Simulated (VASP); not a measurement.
# GaSb (strained wurtzite): a PBE single-point calculation in VASP

INCAR

```
LASPH = .TRUE.
GGA = PE
EDIFF = 1E-7
IBRION = -1
ISMEAR = -1
NBANDS = 26
LCHARG = .FALSE.
LREAL = .FALSE.
SIGMA = 0.02
PREC = Accurate
NELM = 120
ENCUT = 520
NSW = 0
ISIF = 2
LWAVE = .FALSE.
```

KPOINTS

```
KPOINTS created by Atomic Simulation Environment
0
Gamma
12 12 4
0 0 0
```

KPOINTS_OPT

```
special points
8
Reciprocal
0.0000000000 0.0000000000 0.0000000000 1
0.5000000000 0.0000000000 0.0000000000 1
0.3333333333 0.3333333333 0.0000000000 1
0.0000000000 0.0000000000 0.5000000000 1
0.5000000000 0.0000000000 0.5000000000 1
0.3333333333 0.3333333333 0.5000000000 1
-0.0052080000 0.0000000000 -0.0045570000 1
0.0000000000 0.0000000000 -0.0439450000 1
```

POSCAR

```
Ga Sb
 1.0000000000000000
     4.4533479608820858    0.0000000000288674    0.0000000000000000
    -2.2266739804660429    3.8567124660010808    0.0000000000000000
     0.0000000000000000    0.0000000000000000    7.3335581084000001
 Ga  Sb
   2   2
Cartesian
 -0.0000000000166667  2.5711416440103427  0.0033011315136942
  2.2266739804327096  1.2855708220196049  3.6700801857136951
 -0.0000000000166667  2.5711416440103427  2.7467831591363066
  2.2266739804327096  1.2855708220196049  6.4135622133363066
```

VASP ran with the recommended PBE PAW datasets (36 valence electrons in the cell).

Command

```
mpirun -np 1 vasp_std
```

From OUTCAR

```
k-points           NKPTS =     57   k-points in BZ     NKDIM =     57   number of bands    NBANDS=     26

   NELECT =      36.0000    total number of electrons

   dimension x,y,z NGX =    36 NGY =   36 NGZ =   56
   dimension x,y,z NGXF=    72 NGYF=   72 NGZF=  112

  energy-cutoff  :      520.00
  volume of cell :      125.96
      direct lattice vectors                 reciprocal lattice vectors
     4.453347961  0.000000000  0.000000000     0.224550161  0.129644096  0.000000000
    -2.226673980  3.856712466  0.000000000    -0.000000000  0.259288191  0.000000000
     0.000000000  0.000000000  7.333558108     0.000000000  0.000000000  0.136359457

 k-points in reciprocal lattice and weights: KPOINTS created by Atomic Simulation Env
   0.00000000  0.00000000  0.00000000       0.002
   0.08333333  0.00000000  0.00000000       0.010
   0.16666667  0.00000000  0.00000000       0.010
   0.25000000  0.00000000  0.00000000       0.010
   0.33333333  0.00000000  0.00000000       0.010
   0.41666667  0.00000000  0.00000000       0.010
   0.50000000  0.00000000  0.00000000       0.005
   0.08333333  0.08333333  0.00000000       0.010
   ...

 E-fermi :   4.0176

 k-point     1 :       0.0000    0.0000    0.0000
  band No.  band energies     occupation
      1     -10.9535      2.00000
      2     -10.9354      2.00000
      3     -10.9347      2.00000
      4     -10.9347      2.00000
      5     -10.9294      2.00000
      6     -10.9294      2.00000
      7     -10.9009      2.00000
      8     -10.9009      2.00000
      9     -10.8976      2.00000
     10     -10.8976      2.00000
     11      -6.9150      2.00000
     12      -5.5330      2.00000
     13      -1.9854      2.00000
     14       2.9174      2.00000
     15       2.9175      2.00000
     16       3.3850      2.00000
     17       3.8861      1.99722
     18       4.0221      0.88850
     19       4.0318      0.65980
     20       4.0318      0.65978
     21       6.6082      0.00000
     22       6.6082      0.00000
     23       6.9270      0.00000
     24       8.2827      0.00000
     25       8.2827      0.00000
     26       9.5533      0.00000

 k-point     2 :       0.0833    0.0000    0.0000
  band No.  band energies     occupation
      1     -10.9545      2.00000
      2     -10.9362      2.00000
      3     -10.9348      2.00000
      4     -10.9341      2.00000
      5     -10.9287      2.00000
      6     -10.9286      2.00000
      7     -10.9011      2.00000
      8     -10.9009      2.00000
      9     -10.8979      2.00000
     10     -10.8974      2.00000
     11      -6.8584      2.00000
     12      -5.4835      2.00000
     13      -1.9796      2.00000
     14       2.2673      2.00000
     15       2.6191      2.00000
     16       2.7957      2.00000
     17       3.7882      1.99998
     18       3.9366      1.96568
     19       4.5663      0.00000
     20       4.6808      0.00000
     21       6.5708      0.00000
     22       6.7567      0.00000
     23       7.0854      0.00000
     24       8.2572      0.00000
     25       8.5168      0.00000
     26       9.9137      0.00000

 k-point     3 :       0.1667    0.0000    0.0000
  band No.  band energies     occupation
      1     -10.9570      2.00000
      2     -10.9399      2.00000
      3     -10.9333      2.00000
      4     -10.9326      2.00000
      5     -10.9269      2.00000
      6     -10.9264      2.00000
      7     -10.9018      2.00000
      8     -10.9008      2.00000
      9     -10.8986      2.00000
     10     -10.8971      2.00000
     11      -6.6916      2.00000
     12      -5.3420      2.00000
     13      -1.9865      2.00000
     14       1.3929      2.00000
     15       1.5650      2.00000
     16       2.5124      2.00000
     17       3.5128      2.00000
     18       3.6957      2.00000
     19       4.9837      0.00000
     20       5.3296      0.00000
     21       6.8320      0.00000
     22       7.1108      0.00000
     23       7.2883      0.00000
     24       8.5692      0.00000
     25       9.1348      0.00000
     26       9.5185      0.00000

 k-point     4 :       0.2500    0.0000    0.0000
  band No.  band energies     occupation
      1     -10.9602      2.00000
      2     -10.9450      2.00000
      3     -10.9314      2.00000
      4     -10.9307      2.00000
      5     -10.9245      2.00000
      6     -10.9238      2.00000
      7     -10.9028      2.00000
      8     -10.9005      2.00000
      9     -10.8996      2.00000
     10     -10.8966      2.00000
     11      -6.4255      2.00000
     12      -5.1341      2.00000
     13      -2.0732      2.00000
     14       0.5154      2.00000
     15       0.7819      2.00000
     16       2.1985      2.00000
     17       3.0875      2.00000
     18       3.4092      2.00000
     19       5.0805      0.00000
     20       5.5134      0.00000
     21       7.3021      0.00000
     22       7.4544      0.00000
     23       7.4775      0.00000
     24       9.2925      0.00000
     25       9.4733      0.00000
     26       9.9825      0.00000

 k-point     5 :       0.3333    0.0000    0.0000
  band No.  band energies     occupation
      1     -10.9631      2.00000
      2     -10.9501      2.00000
      3     -10.9295      2.00000
      4     -10.9290      2.00000
      5     -10.9222      2.00000
      6     -10.9213      2.00000
      7     -10.9038      2.00000
      8     -10.9006      2.00000
      9     -10.8999      2.00000
     10     -10.8960      2.00000
     11      -6.0859      2.00000
     12      -4.9221      2.00000
     13      -2.2656      2.00000
     14      -0.4017      2.00000
     15       0.5088      2.00000
     16       1.9364      2.00000
     17       2.6034      2.00000
     18       3.1610      2.00000
     19       5.0300      0.00000
     20       5.5179      0.00000
     21       7.3730      0.00000
     22       7.6353      0.00000
     23       7.7454      0.00000
     24       9.7256      0.00000
     25      10.1049      0.00000
     26      10.4262      0.00000

 k-point     6 :       0.4167    0.0000    0.0000
  band No.  band energies     occupation
      1     -10.9651      2.00000
      2     -10.9539      2.00000
      3     -10.9282      2.00000
      4     -10.9280      2.00000
      5     -10.9206      2.00000
      6     -10.9195      2.00000
      7     -10.9046      2.00000
      8     -10.9012      2.00000
      9     -10.8992      2.00000
     10     -10.8955      2.00000
     11      -5.7372      2.00000
     12      -4.8148      2.00000
     13      -2.4158      2.00000
     14      -1.1248      2.00000
     15       0.5228      2.00000
     16       1.7669      2.00000
     17       2.1815      2.00000
     18       2.9978      2.00000
     19       4.9572      0.00000
     20       5.4782      0.00000
     21       7.4094      0.00000
     22       7.6860      0.00000
     23       7.9659      0.00000
     24       9.2153      0.00000
     25      10.5570      0.00000
     26      11.3578      0.00000

 k-point     7 :       0.5000    0.0000    0.0000
  band No.  band energies     occupation
      1     -10.9657      2.00000
      2     -10.9554      2.00000
      3     -10.9278      2.00000
      4     -10.9276      2.00000
      5     -10.9201      2.00000
      6     -10.9188      2.00000
      7     -10.9049      2.00000
      8     -10.9014      2.00000
      9     -10.8989      2.00000
     10     -10.8953      2.00000
     11      -5.5569      2.00000
     12      -4.8229      2.00000
     13      -2.4260      2.00000
     14      -1.4418      2.00000
     15       0.5819      2.00000
     16       1.7086      2.00000
     17       1.9968      2.00000
     18       2.9413      2.00000
     19       4.9258      0.00000
     20       5.4577      0.00000
     21       7.3949      0.00000
     22       7.6920      0.00000
     23       8.2492      0.00000
     24       8.8013      0.00000
     25      10.7878      0.00000
     26      11.2235      0.00000

 k-point     8 :       0.0833    0.0833    0.0000
  band No.  band energies     occupation
      1     -10.9562      2.00000
      2     -10.9387      2.00000
      3     -10.9338      2.00000
      4     -10.9331      2.00000
      5     -10.9275      2.00000
      6     -10.9271      2.00000
      7     -10.9015      2.00000
      8     -10.9010      2.00000
      9     -10.8983      2.00000
     10     -10.8972      2.00000
     11      -6.7466      2.00000
     12      -5.3879      2.00000
     13      -1.9798      2.00000
     14       1.6441      2.00000
     15       1.8450      2.00000
     16       2.5421      2.00000
     17       3.6204      2.00000
     18       3.7151      2.00000
     19       5.0340      0.00000
     20       5.2159      0.00000
     21       6.5466      0.00000
     22       7.0842      0.00000
     23       7.3447      0.00000
     24       8.2059      0.00000
     25       9.0580      0.00000
     26       9.7613      0.00000

 ...

  Total       -1.5110684     -1.5110684     -1.4616945      0.0000000      0.0000000      0.0000000
  in kB      -19.2210043    -19.2210043    -18.5929612      0.0000000      0.0000000      0.0000000
  external PRESSURE =     -19.0116566 kB  Pullay stress =       0.0000000 kB

 POSITION                                       TOTAL-FORCE (eV/Angst)
 -----------------------------------------------------------------------------------
     -0.00000      2.57114      0.00330         0.000000      0.000000     -0.011050
      2.22667      1.28557      3.67008        -0.000000     -0.000000     -0.011050
     -0.00000      2.57114      2.74678         0.000000     -0.000000      0.011050
      2.22667      1.28557      6.41356         0.000000     -0.000000      0.011050
 -----------------------------------------------------------------------------------
    total drift:                               -0.000000     -0.000000      0.000594

  FREE ENERGIE OF THE ION-ELECTRON SYSTEM (eV)
  ---------------------------------------------------
  free  energy   TOTEN  =       -14.6581959312 eV

  energy  without entropy=      -14.6580227890  energy(sigma->0) =      -14.65810936
```

```
gap between bands v and c : 0.00 eV
least direct gap          : 0.00 eV
pressure                  : -1.9 GPa
largest force             : 0.01 eV/Å
```

Band v is the last that the valence electrons fill when counted band by band, and c is the next.

The run took about 2.5 min on one core of a shared host (Intel Xeon Platinum 8488C) and held 0.43 GiB at most.
